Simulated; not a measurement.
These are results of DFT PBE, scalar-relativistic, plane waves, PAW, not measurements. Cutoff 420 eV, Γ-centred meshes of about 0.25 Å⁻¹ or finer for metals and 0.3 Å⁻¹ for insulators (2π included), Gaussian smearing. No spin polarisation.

Relaxed structures of Ga2PtCl4, with energies over the first row. Coordination counts Cl atoms around Ga and Pt (those within 1.25 times the shortest such distance or 1.15 times the sum of covalent radii; a plus sign parts nearer from farther groups; the shortest distance is added where it is long for a bond).

```json
{"#": "1", "form": "P4/mmm", "sites": "Ga 2e; Pt 1a; Cl 4j", "V (Å³/atom)": "27.9", "coordination": "Ga 8 from 3.2 Å, Pt 4", "ΔE (meV/atom)": "0"}
{"#": "2", "form": "Amm2", "sites": "Ga 4e; Pt 2a; Cl 4d, 2b, 2b", "V (Å³/atom)": "34.6", "coordination": "Ga 1+2, Pt 4", "ΔE (meV/atom)": "96"}
```

A further structure, relaxed alike:

```cif
data_structure
_symmetry_space_group_name_H-M 'I4/mmm'
_symmetry_Int_Tables_number 139
_cell_length_a 5.0862
_cell_length_b 5.0862
_cell_length_c 14.2073
_cell_angle_alpha 90.000
_cell_angle_beta 90.000
_cell_angle_gamma 90.000
_cell_volume 367.53
loop_
_atom_site_label
_atom_site_type_symbol
_atom_site_symmetry_multiplicity
_atom_site_Wyckoff_symbol
_atom_site_fract_x
_atom_site_fract_y
_atom_site_fract_z
_atom_site_occupancy
Ga1 Ga 4 e 0.00000 0.00000 0.36671 1
Pt1 Pt 2 a 0.00000 0.00000 0.00000 1
Cl1 Cl 4 c 0.50000 0.00000 0.00000 1
Cl2 Cl 4 e 0.00000 0.00000 0.16705 1
```

**Question.** Where does it fall in the ranking, and at what energy?

**Answer.** It is the highest, 125 meV/atom above row 1, with space group I4/mmm (No. 139) and 26.3 Å³/atom. Counting Cl atoms around Ga and Pt, this cell has Ga 1+4 from 2.8 Å, Pt 6 and row 1 has Ga 8 from 3.2 Å, Pt 4. Ga is surrounded by 1 Cl at 2.84 Å and 4 Cl at 3.17 Å; Pt is surrounded by 2 Cl at 2.37 Å and 4 Cl at 2.54 Å; around Cl on a site of symmetry mmm lie 2 Pt at 2.54 Å and 4 Ga at 3.17 Å; around Cl on a site of symmetry 4mm lie 1 Pt at 2.37 Å and 1 Ga at 2.84 Å.

For metals, differences of a few meV/atom aren't resolved. Weakly bound directions are ill-defined at this level, which has no dispersion term (P4/mmm, Amm2, I4/mmm), and this can change margins and order among such cells. Spin–orbit coupling, which can matter for Pt, is left out. Trial moments fell under 0.15 μB along the way in Amm2 and I4/mmm; another start might hold them. Row 1 has imaginary phonons (to 27i cm⁻¹), so it is a saddle point at this level. A kick in its own cell came back all the same. With atoms moved at random, row 2 came back. The further cell had no clear such test and can be a saddle point.

Wall time of the runs, where recorded: PBE single point (4 runs, 7 atoms), 13 to 21 s each on one thread; PBE cell relaxation (3 runs, 7 atoms), 20 to 35 s each on one thread; PBE phonon run, 1.9 min on 3 threads. They ran on AMD EPYC 9R45 (Zen 5). Launch command of the longest: `dft run input.yaml --threads 3 --pin off --max-ram 7680MiB --backend cpu --events-out ev --progress --plain --runs-dir out`. This isn't a like-for-like benchmark. The hosts were shared, so the times are rough. The program was a development build.
